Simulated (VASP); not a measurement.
Runs of VASP 6.6.1 on Cu5C2. The cell holds a slab with vacuum, 7 atoms: a = 2.556 Å, b = 2.556 Å, c = 23.548 Å, α = 90.00°, β = 90.00°, γ = 120.00°. The cell was built by a generator and needn't be a form met in nature.

```csv
level,gap on the mesh (eV),largest force (eV/Å)
rev-vdW-DF2,none,0.65
vdW-DF2,none,0.82
optB88-vdW,none,0.70
optB86b-vdW,none,0.65
vdW-DF,none,(a)
```

Alike in all rows: task single point; potentials or basis VASP PAW PBE potentials, release 64 (Cu, C); no spin polarisation; cell as given; k mesh 12 × 12 × 1; cutoff (eV) 520; smearing fermi-dirac 0.05 eV.

Question: Estimate the missing entries.

Answer: (a) 0.69.

Caveats: the PAW data sets were made with another functional, which shifts forces and pressure a little.

A gap of «none» marks a metal or a gap under the smearing width.

Cost: 5 timed runs behind this (inputs of 7 atoms) took 5 to 7.8 min of wall time each (median 5.7 min), on one MPI rank of Intel Xeon 6975P-C (Granite Rapids). The hosts were shared with other jobs, which can slow a run.
